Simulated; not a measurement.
**Calculated with an electronic-structure code: Ba₂CoWO₆, settings compared**

Launch command:

```bash
dft run input.yaml --threads 1 --pin off --max-ram 2560MiB --backend cpu --events-out ev --progress --plain --runs-dir out
```

Input:

```yaml
crystal:
  lattice:
    - [0.0, 3.956558, 3.956558]
    - [3.956558, 0.0, 3.956558]
    - [3.956558, 3.956558, 0.0]
  atoms:
    - { symbol: Ba, position: [0.25, 0.25, 0.25] }
    - { symbol: Ba, position: [0.75, 0.75, 0.75] }
    - { symbol: Co, position: [0.0, 0.0, 0.0] }
    - { symbol: W, position: [0.5, 0.5, 0.5] }
    - { symbol: O, position: [0.73797, 0.26203, 0.26203] }
    - { symbol: O, position: [0.26203, 0.73797, 0.26203] }
    - { symbol: O, position: [0.26203, 0.73797, 0.73797] }
    - { symbol: O, position: [0.73797, 0.26203, 0.73797] }
    - { symbol: O, position: [0.26203, 0.26203, 0.73797] }
    - { symbol: O, position: [0.73797, 0.73797, 0.26203] }
  symmetry: { tolerance: 0.0003 }
kpoints:
  mp_grid: { grid: [4, 4, 4], shift: [0, 0, 0] }
magnetization:
  spin_polarized: false
scf:
  occupations: { method: fermi_dirac, width: 0.0248 }
hamiltonian:
  pseudopotentials: { kind: paw }
  xc: pbe
basis:
  ecutwfc: 420
output:
  forces: true
  stress: true
  eigenvalues: true
```

Origin of the cell: a known structure type with other elements, at an estimated volume, so it need not be a known compound.

Output of this run (shortened):

```
SCF iter   1: F=—  HF=-30821.630200 eV  Δρ=4.04e-3  dr2=1.82e-2  defer=6
SCF iter   2: F=—  HF=-30821.630662 eV  Δρ=1.61e-3  dr2=3.24e-3  defer=23
SCF iter   3: F=—  HF=-30821.630639 eV  Δρ=3.26e-4  dr2=1.20e-4  defer=10
SCF iter   4: F=—  HF=-30821.630642 eV  Δρ=1.06e-4  dr2=6.21e-6  defer=10
SCF iter   5: F=—  HF=-30821.630571 eV  Δρ=2.00e-5  dr2=2.65e-7  defer=10
SCF iter   6: F=-30821.630571 eV  HF=-30821.630571 eV  Δρ=4.86e-6  dr2=1.80e-8
SCF 1 converged in 6 iterations: F = -30821.630571 eV  dr2 = 1.80e-8
SCF converged after 6 iterations
Free energy (F): -30821.630571 eV
Harris-Foulkes:  -30821.630571 eV  (|F-HF|=1.37e-8)
Internal energy: -30821.623272 eV  (E = F + TS)
E sigma→0 (E₀):  -30821.626921 eV
Entropy (-TS):   -0.007299 eV (-0.730 meV/atom)
Fermi energy:    13.918784 eV
--- Per-component energies (eV) ---
  E_band       = -399.673757
  E_kinetic    = 2302.910730
  E_local      = -7292.330917  (includes V_loc(G=0)·N_el)
  E_nonlocal   = 863.623404
  E_hartree    = 2956.992746
  E_xc         = -1210.288787
  E_vxc        = -1287.466708  (∫ρ·V_xc dr)
  E_paw        = -21479.328803  (= ΣΔE_a)
  E_vpaw       = -900.419493  (= ΣTr[D̂ρ^β])
  E_aug_tail   = 0.014837  (compensation charges beyond the density's cutoff)
  E_ewald      = -6963.216482
  E_smearing   = -0.007299  (= −TS)
  Σ components = -30821.630571   (vs F -30821.630571, Δ=0.00e0)
--- Forces (eV/Å), atoms counted from 1 ---
  atom   1  Ba    -0.000000    -0.000000    -0.000000
  atom   2  Ba     0.000000    -0.000000    -0.000000
  atom   3  Co    -0.000000    -0.000000     0.000000
[… 2 lines left out …]
  atom   6  O     -0.000000    -2.060422     0.000000
  atom   7  O      2.060422     0.000000     0.000000
  atom   8  O      0.000000     2.060422     0.000000
  atom   9  O      0.000000     0.000000    -2.060422
  atom  10  O      0.000000     0.000000     2.060422
  max |Σ_I F_I| component: 4.42e-16 eV/Å
--- Stress (GPa, compression-positive) ---
       14.331300      -0.000000      -0.000000
        0.000000      14.331300      -0.000000
       -0.000000       0.000000      14.331300
  P = ⅓ Tr σ = 14.3313 GPa (143.313 kbar)
```

The same input was run again with these changes:

1. `magnetization` { spin_polarized: false } → { spin_polarized: true } (starts: flip); typed moments: none
2. `basis.ecutwfc` 420 → "600 eV"
3. `scf.n_extra_bands` default → 4
4. `basis.ENCUT` default → 60; `scf.max_iter` default → 100

```json
{"run": "base", "end": "converged", "SCF iterations": "6", "P (GPa)": "14.33", "max force component (eV/Å)": "2.060", "moment (μB)": "–", "ΔE(σ→0) (meV/atom)": "0"}
{"run": "1", "end": "converged", "SCF iterations": "17", "P (GPa)": "18.00", "max force component (eV/Å)": "1.638", "moment (μB)": "3.00", "ΔE(σ→0) (meV/atom)": "-58.08"}
{"run": "2", "end": "converged", "SCF iterations": "6", "P (GPa)": "14.33", "max force component (eV/Å)": "2.058", "moment (μB)": "–", "ΔE(σ→0) (meV/atom)": "-4.16"}
{"run": "3", "end": "converged", "SCF iterations": "6", "P (GPa)": "14.33", "max force component (eV/Å)": "2.060", "moment (μB)": "–", "ΔE(σ→0) (meV/atom)": "0.00"}
{"run": "4", "end": "input refused", "SCF iterations": "0", "P (GPa)": "–", "max force component (eV/Å)": "–", "moment (μB)": "–", "ΔE(σ→0) (meV/atom)": "–"}
```

Energies are compared only where functional, datasets, charge and starting cell are the same.

Caveats of the base run: no spin polarisation, so a magnetic state may lie lower; no spin-orbit coupling, though heavy elements are present; the k mesh is coarse if the cell is a metal.

Run 1: one start, so the magnetic state may not be the lowest; spin is on but no moment was typed.

Time of the base run: 4.5 s on 1 thread of Arm Neoverse V1 (shared host), peak memory 0.42 GiB, from the program's own first density.
